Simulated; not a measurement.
Input

```yaml
crystal:
  lattice:
    - [6.7288728282, 0.0, 0.0]
    - [-3.3644364141, 5.827374808, 0.0]
    - [0.0, 0.0, 4.0138947299]
  atoms:
    - { symbol: Sr, position: [0.0, 1.0, 0.0] }
    - { symbol: Sr, position: [0.3333333333, 0.6666666667, 0.5] }
    - { symbol: Sr, position: [0.6666666667, 0.3333333333, 0.5] }
hamiltonian:
  xc: pbesol
  pseudopotentials:
    kind: paw
    paw:
      Sr: "pseudopotentials/Sr.paw"
basis:
  ecutwfc: 420
  fft_grid_basis: typed
kpoints:
  mp_grid: { grid: [6, 6, 9], shift: [0, 0, 0] }
magnetization:
  spin_polarized: false
scf:
  occupations: { method: fermi_dirac, width: 0.1 }
  lower_state_search: "off"
output:
  stress: true
```

and its output:

```
Warning: the record states the generating functional pbe (its physics header spells it `PBE`), which answers neither for hamiltonian.xc's functional nor for the pbesol family's — results may be inconsistent (PPs are generated against a specific XC)
Engine: dft, aarch64-unknown-linux-gnu
Pseudopotentials: kind: paw
Pseudopotential: Sr, paw, valence charge 10, recommended cutoff 420 eV (normal) 
Functional definition: PBEsol
  exchange = pbesol_x
  correlation = pbesol_c
Crystal: 3 atoms, lattice volume = 157.391 Å³
Basis set: ecut = 420 eV, 3061 PW (Γ)
Bands: 19, of which v1, the nominal top of the filled ones, is band 15 counted from 1 (14 counted from 0)
Symmetry: 24 space group operations
Space group: P6/mmm (ITA 191), of the structure as read, at distance tolerance 5.4e-5 Å
k-points: 35 of 324
Non-local potential: Sr, projectors of the file, l = 0: 3, l = 1: 2, l = 2: 2
PAW form: soft (Blöchl's): semilocal exchange-correlation on the pseudo side does not see the compensation charge
PAW frozen core: Sr, regenerated for the run's functional, and the local potential with it (the file was generated under x = pbe(κ = 0.804, μ = 0.2195149727645171), c = pbe(β = 0.06672455060314922))
PAW one-centre angular grid: Sr, 110 points (default); XC on 64 Gauss nodes
Initial density: superposition of atomic densities (neutral atoms: chi_scale 0, normalization atom), corrected by the library's trained network
Initial wavefunctions: pseudopotential atomic-orbital guess
Functional: x = pbesol(κ = 0.804, μ = 0.12345679012345678), c = pbesol(β = 0.046)
SCF iter   1: F=—  HF=-10476.554516 eV  |F-HF|=—  |Δ(HF+E_count)|=         —  Δρ=1.64e-3  dr2=9.78e-3  ethr=1.77e-3  ⟨swp⟩=10.5  Hψ=9359  notcnv=0
automatic band count: the SCF goes on with 23 bands, as 19 were too few: the levels above may hold too much charge
SCF iter   2: F=—  HF=-10476.554816 eV  |F-HF|=—  |Δ(HF+E_count)|=   3.00e-4  Δρ=8.90e-4  dr2=3.97e-3  ethr=3.26e-5  ⟨swp⟩=2.1  Hψ=1361  notcnv=0
SCF iter   3: F=—  HF=-10476.554218 eV  |F-HF|=—  |Δ(HF+E_count)|=   5.98e-4  Δρ=1.51e-4  dr2=4.14e-5  ethr=1.32e-5  ⟨swp⟩=2.0  Hψ=893  notcnv=0
SCF iter   4: F=—  HF=-10476.554225 eV  |F-HF|=—  |Δ(HF+E_count)|=   6.95e-6  Δρ=5.92e-5  dr2=7.95e-6  ethr=1.38e-7  ⟨swp⟩=2.7  Hψ=1476  notcnv=0
SCF iter   5: F=—  HF=-10476.554224 eV  |F-HF|=—  |Δ(HF+E_count)|=   1.44e-6  Δρ=1.96e-5  dr2=4.97e-7  ethr=2.65e-8  ⟨swp⟩=2.3  Hψ=1358  notcnv=0
SCF iter   6: F=-10476.554224 eV  HF=-10476.554224 eV  |F-HF|=2.52e-8  |Δ(HF+E_count)|=   4.05e-8  Δρ=4.74e-6  dr2=7.03e-8  ethr=3.33e-10  ⟨swp⟩=5.0  Hψ=2990  notcnv=0
SCF 1 converged in 6 iterations: F = -10476.554224 eV  dr2 = 7.03e-8
SCF converged after 6 iterations
Free energy (F): -10476.554224 eV
Harris-Foulkes:  -10476.554224 eV  (|F-HF|=2.52e-8)
Internal energy: -10476.390728 eV  (E = F + TS)
E sigma→0 (E₀):  -10476.472476 eV
Entropy (-TS):   -0.163495 eV (-54.498 meV/atom)
Fermi energy:    5.303765 eV
--- Per-component energies (eV) ---
  E_band       = -398.377947
  E_kinetic    = 725.590757
  E_local      = -2282.174294  (includes V_loc(G=0)·N_el)
  E_nonlocal   = 612.773939
  E_hartree    = 573.422692
  E_xc         = -508.775969
  E_vxc        = -476.285883  (∫ρ·V_xc dr)
  E_paw        = -7933.716705  (= ΣΔE_a)
  E_vpaw       = -125.126616  (= ΣTr[D̂ρ^β])
  E_aug_tail   = -0.000004  (compensation charges beyond the density's cutoff)
  E_ewald      = -1663.914186
  E_core_change = 0.403042  (= ΣΔE_core)
  E_smearing   = -0.163495  (= −TS)
  E_closure    = -0.000000  (closes the sum)
  Σ components = -10476.554224   (vs F -10476.554224, Δ=0.00e0)
--- Stress (GPa, compression-positive) ---
        0.009651      -0.000000       0.000000
        0.000000       0.009651       0.000000
        0.000000       0.000000      -0.037818
  P = ⅓ Tr σ = -0.0062 GPa (-0.062 kbar)
```

Run time: the PBEsol equation of state behind this (3 atoms in its input) took 3.2 s on 2 threads (processor not recorded). The program was a development build.
